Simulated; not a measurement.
Theory: DFT PBE, scalar-relativistic, plane waves, PAW. All cells share a 420 eV cutoff and Γ-centred k meshes spaced at most about 0.3 Å⁻¹ (about 0.25 or finer for metals, 2π included). No spin polarisation.

Temperature and zero-point effects are left out.

**Question.** Which of these relaxed structures of Li6ZrN is the lowest in energy?
A.

```cif
data_structure
_symmetry_space_group_name_H-M 'I4/mmm'
_symmetry_Int_Tables_number 139
_cell_length_a 3.1590
_cell_length_b 3.1590
_cell_length_c 27.9816
_cell_angle_alpha 90.000
_cell_angle_beta 90.000
_cell_angle_gamma 90.000
_cell_volume 279.24
loop_
_atom_site_label
_atom_site_type_symbol
_atom_site_symmetry_multiplicity
_atom_site_Wyckoff_symbol
_atom_site_fract_x
_atom_site_fract_y
_atom_site_fract_z
_atom_site_occupancy
Li1 Li 4 e 0.50000 0.50000 0.07411 1
Li2 Li 4 e 0.00000 0.00000 0.28650 1
Li3 Li 4 e 0.00000 0.00000 0.14013 1
Zr1 Zr 2 a 0.00000 0.00000 0.00000 1
N1 N 2 b 0.50000 0.50000 0.00000 1
```

B.

```cif
data_structure
_symmetry_space_group_name_H-M 'I4/mmm'
_symmetry_Int_Tables_number 139
_cell_length_a 7.5759
_cell_length_b 7.5759
_cell_length_c 4.4584
_cell_angle_alpha 90.000
_cell_angle_beta 90.000
_cell_angle_gamma 90.000
_cell_volume 255.89
loop_
_atom_site_label
_atom_site_type_symbol
_atom_site_symmetry_multiplicity
_atom_site_Wyckoff_symbol
_atom_site_fract_x
_atom_site_fract_y
_atom_site_fract_z
_atom_site_occupancy
Li1 Li 8 h 0.68239 0.68239 0.00000 1
Li2 Li 4 d 0.00000 0.50000 0.25000 1
Zr1 Zr 2 a 0.00000 0.00000 0.00000 1
N1 N 2 b 0.00000 0.00000 0.50000 1
```

C.

```cif
data_structure
_symmetry_space_group_name_H-M 'P4/nmm:1'
_symmetry_Int_Tables_number 129
_cell_length_a 3.2168
_cell_length_b 3.2168
_cell_length_c 27.7553
_cell_angle_alpha 90.000
_cell_angle_beta 90.000
_cell_angle_gamma 90.000
_cell_volume 287.21
loop_
_atom_site_label
_atom_site_type_symbol
_atom_site_symmetry_multiplicity
_atom_site_Wyckoff_symbol
_atom_site_fract_x
_atom_site_fract_y
_atom_site_fract_z
_atom_site_occupancy
Li1 Li 2 c 0.00000 0.50000 0.82031 1
Li2 Li 2 c 0.00000 0.50000 0.67734 1
Li3 Li 2 c 0.50000 0.00000 0.88690 1
Li4 Li 2 c 0.50000 0.00000 0.74738 1
Li5 Li 2 c 0.50000 0.00000 0.60633 1
Li6 Li 2 c 0.50000 0.00000 0.46488 1
Zr1 Zr 2 c 0.50000 0.00000 0.04000 1
N1 N 2 c 0.50000 0.00000 0.95994 1
```

**Answer.** C. The next of these, A, lies 54 meV/atom higher. Forms: C P4/nmm; A I4/mmm; B I4/mmm. Counting Li or Zr atoms around N (for each partner element, those within 1.25 times its shortest distance or 1.15 times the sum of covalent radii, where it is the nearest in units of that sum or under 1.3; a plus sign parts groups by distance over the sum of covalent radii): C has N 6; A has N 4+2; B has N 6. All come from invented guesses.

Cells relaxed within their symmetry can be saddle points. Some structure types and database cells were kept out of the candidates from the start, so a known form may be missing.
